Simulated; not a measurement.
Theory: DFT PBE, scalar-relativistic, plane waves, PAW. All cells share a 420 eV cutoff and Γ-centred k meshes spaced about 0.3 Å⁻¹ or finer (0.25 for metals, 2π included). Collinear spin where magnetic atoms keep a moment.

These are static total energies at zero pressure.

Two relaxed structures of PtF2:

1. (no moments)

```
Pt F
1.0
    -1.55543    3.14235    3.42722
     1.55543   -3.14235    3.42722
     1.55543    3.14235   -3.42722
Pt F
1 2
Direct
  0.00000 0.00000 0.00000
  0.79474 0.50000 0.29474
  0.20526 0.50000 0.70526
```

2. (no moments)

```
Pt F
1.0
     2.69830    0.00000    0.00000
     0.00000    2.69830    0.00000
     0.00000    0.00000    6.96896
Pt F
1 2
Direct
  0.50000 0.50000 0.00000
  0.50000 0.50000 0.72983
  0.50000 0.50000 0.27017
```

Problem. Which is lower in energy, and by how much?

Solution. Cell 2 is lower, by 9 meV/atom. Cell 1 has space group Immm (No. 71), 22.3 Å³/atom and a gap of 1.27 eV on its mesh; cell 2 has space group P4/mmm (No. 123), 16.9 Å³/atom and no gap. Counting F atoms around Pt (those within 1.25 times the shortest such distance or 1.15 times the sum of covalent radii), cell 1 has Pt 4 and cell 2 has Pt 2. In cell 1, Pt is surrounded by 4 F at 2.02 Å; around F lie 2 Pt at 2.02 Å. In cell 2, Pt is surrounded by 2 F at 1.88 Å; F is surrounded by 1 Pt at 1.88 Å. Both come from trial cells of a structure search, whose lowest cell (Cmce, 18.7 Å³/atom) lies 82 meV/atom below the lower of the two.

For metals, differences of a few meV/atom aren't resolved. Weakly bound directions are ill-defined at this level, which has no dispersion term (Immm, P4/mmm), and this can change margins and order among such cells. These runs have no spin–orbit coupling, which can matter for Pt. Kohn–Sham gaps at this level usually fall short of measured ones. Trial moments fell under 0.15 μB along the way in P4/mmm; another start might hold them. With atoms moved at random, cell 2 (by 28 meV/atom) fell into a lower structure. Cell 1 had no clear such test and can be a saddle point. Some candidate types were left out of the draw beforehand, so a known form may be missing.

Wall time of the runs, where recorded: PBE single point (2 runs, 3 atoms), 5.3 to 13 s each; PBE cell relaxation (3 runs, 3 to 6 atoms), 22 s to 2.7 min each. They ran on one thread of Intel Xeon Platinum 8259CL (Skylake/Cascade Lake). Launch command: `dft run input.yaml --threads 1 --pin off --max-ram 2560MiB --backend cpu --events-out ev --progress --plain --runs-dir out`. Each time covers all that its run computed. The hosts were shared with other jobs. The program was a development build.
